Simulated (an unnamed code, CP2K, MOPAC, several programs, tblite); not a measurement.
What each method gives for GePb3S4 (ordering on rocksalt)

An ordered 8-atom cell of GePb3S4 on the rocksalt lattice (Pm-3m), relaxed with r2SCAN in the unnamed code, was computed with several methods. It is cubic, Pm-3m (No. 221); conventional cell a = 5.867 Å, 25.24 Å³ an atom. Around Ge lie 6 S at 2.93 Å; around S lie 6 Pb at 2.93 Å; around Pb lie 6 S at 2.93 Å; around S lie 2 Ge at 2.93 Å and 4 Pb at 2.93 Å. Note: simulated data, non-magnetic, for a generated structure that need not be the stable one.

```yaml
crystal:
  lattice:
    - [5.86675, 0.00000, 0.00000]
    - [0.00000, 5.86675, 0.00000]
    - [0.00000, 0.00000, 5.86675]
  atoms:
    - { symbol: Ge, position: [0.00000, 0.00000, 0.00000] }
    - { symbol: S, position: [0.50000, 0.50000, 0.50000] }
    - { symbol: Pb, position: [0.50000, 0.50000, 0.00000] }
    - { symbol: S, position: [0.00000, 0.00000, 0.50000] }
    - { symbol: Pb, position: [0.50000, 0.00000, 0.50000] }
    - { symbol: S, position: [0.00000, 0.50000, 0.00000] }
    - { symbol: Pb, position: [0.00000, 0.50000, 0.50000] }
    - { symbol: S, position: [0.50000, 0.00000, 0.00000] }
```

Gaps and times are for a single point on this cell; volume and bulk modulus come from each method's own relaxation or energy curve at fixed shape. Times are rough, from shared hosts (Arm Neoverse V1), and each method has its own mesh and cell size. PM6 (MOPAC), PM7 (MOPAC), GFN2-xTB (tblite) treat a cluster of cells at its zone centre, which samples few k points: where these miss a band edge, the gap comes out too large for that reason alone. Gaps from k meshes are read at a limited set of points (mesh, symmetry points, PBE's band edges), so each method's own least gap may be somewhat smaller. xTB and the PM methods were fitted mostly to molecules, and can miss a solid's gap by electronvolts. Minimal bases can be far off for gaps. d marks a direct gap, i an indirect one (no mark: not told apart), a dash a value that wasn't computed or didn't pass its checks.

```csv
method,kind,gap (eV),own volume (Å³/atom),bulk modulus (GPa),atoms computed,processor time
"light PBE (260 eV, its own mesh)",light plane-wave,0.06 d,–,–,8,2.2 s
GFN2-xTB (tblite),tight binding,0.78,23.74,60,64,–
PBE,semilocal,0.02,25.67,52,8,7.8 s
PM7 (MOPAC),semi-empirical,5.89,–,–,64,–
PBE/SZV (CP2K),small basis,0.18 d,23.60,87,8,–
PM6 (MOPAC),semi-empirical,3.10,–,–,64,–
r2SCAN,semilocal,0.15 d,25.24,57,8,19 s
PBE/DZVP (CP2K),small basis,0.03 d,25.65,55,8,–
```

Against r2SCAN (0.15 eV) the nearest gap at the points sampled is that of PBE/SZV (CP2K) (+0.04 eV) and the farthest that of PM7 (MOPAC) (+5.74 eV). r2SCAN is only a yardstick of convenience: semilocal gaps usually lie below measured ones, which GLLB-SC and hybrids aim to mend.

Volumes against r2SCAN's: GFN2-xTB (tblite) -5.9 %, PBE +1.7 %, PBE/SZV (CP2K) -6.5 %, PBE/DZVP (CP2K) +1.6 %.

Runs without a result: GFN1-xTB (tblite) (single point).

With PBE the bands overlap or touch, or nearly. Semilocal functionals can close a real gap, so this doesn't show a metal; small gaps of other methods may in turn close between the points read or with spin-orbit coupling, and the solid may be a semimetal.

Spin-orbit coupling is left out; in compounds of Pb, Bi, Tl or Hg it can lower a gap by up to about 1 eV, split its edges or invert the bands.
